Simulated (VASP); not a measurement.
# MgO: thermal conductivity by Green and Kubo

MgO, Fm-3m (no. 225), 216 atoms in the cell. PBE, molecular dynamics; PAW potentials Mg, O (PBE set).

Ensemble: NVE; Target temperature (K): 500; Forces from: machine-learned force field; Force field trained on: 32 atoms, 2x2x2 mesh.

## Input

INCAR.step1:
```
SYSTEM = MgO
IBRION = 0
ISIF = 2
ISYM = 0
LANGEVIN_GAMMA = 10 10
MDALGO = 3
ML_LMLFF = .TRUE.
ML_MODE = run
ML_OUTBLOCK = 10
NSW = 4000
POTIM = 1.0
RANDOM_SEED = 648673 0 0
TEBEG = 500
TEEND = 500
```

INCAR.step2:
```
SYSTEM = MgO
ANDERSEN_PROB = 0.0
IBRION = 0
ISIF = 2
ISYM = 0
MDALGO = 1
ML_LHEAT = .TRUE.
ML_LMLFF = .TRUE.
ML_MODE = run
ML_OUTBLOCK = 4
NSW = 60000
POTIM = 1.0
RANDOM_SEED = 648673 0 0
TEBEG = 500
TEEND = 500
```

KPOINTS:
```
k-points
0
Gamma
  1 1 1
```

POSCAR.step1:
```
MgO
1.0
   12.5820083562      0.0000000000      0.0000000000
    0.0000000000     12.5820083562      0.0000000000
    0.0000000000      0.0000000000     12.5820083562
Mg O
108 108
Direct
    0.0000000000      0.0000000000      0.0000000000
    0.0000000000      0.0000000000      0.3333333333
    0.0000000000      0.0000000000      0.6666666667
    0.0000000000      0.3333333333      0.0000000000
    0.0000000000      0.3333333333      0.3333333333
    0.0000000000      0.3333333333      0.6666666667
    0.0000000000      0.6666666667      0.0000000000
    0.0000000000      0.6666666667      0.3333333333
    0.0000000000      0.6666666667      0.6666666667
    0.3333333333      0.0000000000      0.0000000000
    0.3333333333      0.0000000000      0.3333333333
    0.3333333333      0.0000000000      0.6666666667
    0.3333333333      0.3333333333      0.0000000000
    0.3333333333      0.3333333333      0.3333333333
    0.3333333333      0.3333333333      0.6666666667
    0.3333333333      0.6666666667      0.0000000000
    0.3333333333      0.6666666667      0.3333333333
    0.3333333333      0.6666666667      0.6666666667
    0.6666666667      0.0000000000      0.0000000000
    0.6666666667      0.0000000000      0.3333333333
    0.6666666667      0.0000000000      0.6666666667
    0.6666666667      0.3333333333      0.0000000000
    0.6666666667      0.3333333333      0.3333333333
    0.6666666667      0.3333333333      0.6666666667
    0.6666666667      0.6666666667      0.0000000000
    0.6666666667      0.6666666667      0.3333333333
    0.6666666667      0.6666666667      0.6666666667
    0.0000000000      0.1666666667      0.1666666667
    0.0000000000      0.1666666667      0.5000000000
    0.0000000000      0.1666666667      0.8333333333
    0.0000000000      0.5000000000      0.1666666667
    0.0000000000      0.5000000000      0.5000000000
    0.0000000000      0.5000000000      0.8333333333
    0.0000000000      0.8333333333      0.1666666667
    0.0000000000      0.8333333333      0.5000000000
    0.0000000000      0.8333333333      0.8333333333
    0.3333333333      0.1666666667      0.1666666667
    0.3333333333      0.1666666667      0.5000000000
    0.3333333333      0.1666666667      0.8333333333
    0.3333333333      0.5000000000      0.1666666667
    0.3333333333      0.5000000000      0.5000000000
    0.3333333333      0.5000000000      0.8333333333
    0.3333333333      0.8333333333      0.1666666667
    0.3333333333      0.8333333333      0.5000000000
    0.3333333333      0.8333333333      0.8333333333
    0.6666666667      0.1666666667      0.1666666667
    0.6666666667      0.1666666667      0.5000000000
    0.6666666667      0.1666666667      0.8333333333
    0.6666666667      0.5000000000      0.1666666667
    0.6666666667      0.5000000000      0.5000000000
    0.6666666667      0.5000000000      0.8333333333
    0.6666666667      0.8333333333      0.1666666667
    0.6666666667      0.8333333333      0.5000000000
    0.6666666667      0.8333333333      0.8333333333
    0.1666666667      0.0000000000      0.1666666667
    0.1666666667      0.0000000000      0.5000000000
    0.1666666667      0.0000000000      0.8333333333
    0.1666666667      0.3333333333      0.1666666667
    0.1666666667      0.3333333333      0.5000000000
    0.1666666667      0.3333333333      0.8333333333
    0.1666666667      0.6666666667      0.1666666667
    0.1666666667      0.6666666667      0.5000000000
    0.1666666667      0.6666666667      0.8333333333
    0.5000000000      0.0000000000      0.1666666667
    0.5000000000      0.0000000000      0.5000000000
    0.5000000000      0.0000000000      0.8333333333
    0.5000000000      0.3333333333      0.1666666667
    0.5000000000      0.3333333333      0.5000000000
    0.5000000000      0.3333333333      0.8333333333
[... 95 lines left out ...]
    0.0000000000      0.0000000000      0.8333333333
    0.0000000000      0.3333333333      0.1666666667
    0.0000000000      0.3333333333      0.5000000000
    0.0000000000      0.3333333333      0.8333333333
    0.0000000000      0.6666666667      0.1666666667
    0.0000000000      0.6666666667      0.5000000000
    0.0000000000      0.6666666667      0.8333333333
    0.3333333333      0.0000000000      0.1666666667
    0.3333333333      0.0000000000      0.5000000000
    0.3333333333      0.0000000000      0.8333333333
    0.3333333333      0.3333333333      0.1666666667
    0.3333333333      0.3333333333      0.5000000000
    0.3333333333      0.3333333333      0.8333333333
    0.3333333333      0.6666666667      0.1666666667
    0.3333333333      0.6666666667      0.5000000000
    0.3333333333      0.6666666667      0.8333333333
    0.6666666667      0.0000000000      0.1666666667
    0.6666666667      0.0000000000      0.5000000000
    0.6666666667      0.0000000000      0.8333333333
    0.6666666667      0.3333333333      0.1666666667
    0.6666666667      0.3333333333      0.5000000000
    0.6666666667      0.3333333333      0.8333333333
    0.6666666667      0.6666666667      0.1666666667
    0.6666666667      0.6666666667      0.5000000000
    0.6666666667      0.6666666667      0.8333333333
    0.0000000000      0.1666666667      0.0000000000
    0.0000000000      0.1666666667      0.3333333333
    0.0000000000      0.1666666667      0.6666666667
    0.0000000000      0.5000000000      0.0000000000
    0.0000000000      0.5000000000      0.3333333333
    0.0000000000      0.5000000000      0.6666666667
    0.0000000000      0.8333333333      0.0000000000
    0.0000000000      0.8333333333      0.3333333333
    0.0000000000      0.8333333333      0.6666666667
    0.3333333333      0.1666666667      0.0000000000
    0.3333333333      0.1666666667      0.3333333333
    0.3333333333      0.1666666667      0.6666666667
    0.3333333333      0.5000000000      0.0000000000
    0.3333333333      0.5000000000      0.3333333333
    0.3333333333      0.5000000000      0.6666666667
    0.3333333333      0.8333333333      0.0000000000
    0.3333333333      0.8333333333      0.3333333333
    0.3333333333      0.8333333333      0.6666666667
    0.6666666667      0.1666666667      0.0000000000
    0.6666666667      0.1666666667      0.3333333333
    0.6666666667      0.1666666667      0.6666666667
    0.6666666667      0.5000000000      0.0000000000
    0.6666666667      0.5000000000      0.3333333333
    0.6666666667      0.5000000000      0.6666666667
    0.6666666667      0.8333333333      0.0000000000
    0.6666666667      0.8333333333      0.3333333333
    0.6666666667      0.8333333333      0.6666666667
```

Commands (each step's output is kept before the next begins):
```
cat potpaw_PBE.64/Mg/POTCAR potpaw_PBE.64/O/POTCAR > POTCAR
cp ../ML_FF ML_FF
cp INCAR.step1 INCAR
cp POSCAR.step1 POSCAR
mpirun -np 8 vasp_std > vasp.out
cp CONTCAR POSCAR
cp ../ML_FF ML_FF
cp INCAR.step2 INCAR
mpirun -np 8 vasp_std > vasp.out
```

## Result

- Thermal conductivity (W/(m K)): 6.84
- Spread over the three directions (W/(m K)): 2.44
- Mean temperature (K): 497

Running integral:

| Time (fs) | Conductivity (W/(m K)) |
|---|---|
| 0 | 0.00 |
| 1532 | 13.42 |
| 3060 | 17.01 |
| 4592 | 15.61 |
| 6120 | 12.03 |
| 7652 | 9.06 |
| 9180 | 6.28 |
| 10712 | 6.97 |
| 12240 | 6.99 |
| 13772 | 7.10 |

ML_HEAT:
```
NSTEP=         4 QXYZ=  0.92055295E-02 -0.75370614E-01  0.31643896E+00
 NSTEP=         8 QXYZ= -0.85399262E-01 -0.78657636E-01  0.32001338E+00
 NSTEP=        12 QXYZ= -0.18686262E+00 -0.71359910E-01  0.29250319E+00
 NSTEP=        16 QXYZ= -0.26743741E+00 -0.44920817E-01  0.23594576E+00
 NSTEP=        20 QXYZ= -0.29923015E+00 -0.88961285E-03  0.15668504E+00
 NSTEP=        24 QXYZ= -0.27277637E+00  0.51554293E-01  0.60236791E-01
 NSTEP=        28 QXYZ= -0.20292302E+00  0.99775267E-01 -0.45696124E-01
 NSTEP=        32 QXYZ= -0.11718182E+00  0.13099788E+00 -0.14757279E+00
 NSTEP=        36 QXYZ= -0.37583234E-01  0.13803889E+00 -0.23133168E+00
 NSTEP=        40 QXYZ=  0.29630213E-01  0.12351033E+00 -0.28972934E+00
 NSTEP=        44 QXYZ=  0.90534589E-01  0.96851126E-01 -0.32094718E+00
 NSTEP=        48 QXYZ=  0.15236841E+00  0.67859742E-01 -0.32326881E+00
[... further steps ...]
```

Limits: the forces come from a machine-learned force field (ML_FF) trained on 32 atoms, 2x2x2 mesh in a run that isn't shown, not from a calculation at each step; one short run of one cell: the integral has hardly settled, and the value can be off by half or more.

VASP 6.6.1 took 608 s on 8 cores (Intel Xeon 6975P-C (Granite Rapids)), a shared host.
